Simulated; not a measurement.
# KSr3: from a trial structure to a relaxed crystal

Theory: DFT r2SCAN, scalar-relativistic, plane waves, PAW. Cutoff 500 eV, Γ-centred k mesh, Gaussian smearing, no spin polarisation in the final step.

KSr3 was placed on the A15 structure type (Pm-3n, No. 223), with K in place of Si, Sr in place of Cr, at a guessed volume.

```
K Sr
1.0
     7.59090    0.00000    0.00000
     0.00000    7.59090    0.00000
     0.00000    0.00000    7.59090
K Sr
2 6
Direct
  0.00000 0.00000 0.00000
  0.50000 0.50000 0.50000
  0.00000 0.50000 0.25000
  0.00000 0.50000 0.75000
  0.25000 0.00000 0.50000
  0.75000 0.00000 0.50000
  0.50000 0.75000 0.00000
  0.50000 0.25000 0.00000
```

Steps on the 6×6×6 mesh (8 atoms). 4 of 5 steps are shown, and the free energy counts from the last. Trial steps that were taken back and renewals of the plane-wave basis can be among the rows.

```
step  ΔF (meV/atom) V (Å³/atom) P (GPa)
   1           15.6        54.68     0.98
   2            6.7        56.51     0.60
   3            0.5        59.72     0.06
   5            0.0        60.11     0.01
```

A final relaxation ran on a 6×6×6 mesh. The relaxed crystal, Pm-3n (No. 223):

Space group Pm-3n (No. 223). a = 7.834 Å, b = 7.834 Å, c = 7.834 Å, α = 90.00°, β = 90.00°, γ = 90.00°
| atom | site | symmetry | x | y | z |
| --- | --- | --- | --- | --- | --- |
| K | 2a | m-3. | 0.0000 | 0.0000 | 0.0000 |
| Sr | 6c | -4m.2 | 0.0000 | 0.5000 | 0.2500 |

- Volume per atom: 60.11 Å³
- Density: 2.09 g/cm³
- Energy over the elements: 0.14 eV/atom
- Gap on the 6×6×6 mesh: 0 eV (a metal)

The zero of energy is the elements' standard structures at the same level; no fitted shifts are applied.

The final run used a 6×6×6 mesh on its 8-atom cell and 0.10 eV smearing. For metals, differences of a few meV/atom aren't resolved.

A structure relaxed within its symmetry needn't be a true minimum.

Cost: 3 runs of about 7.9 core-minutes in all, on Arm Neoverse V2 (shared hosts).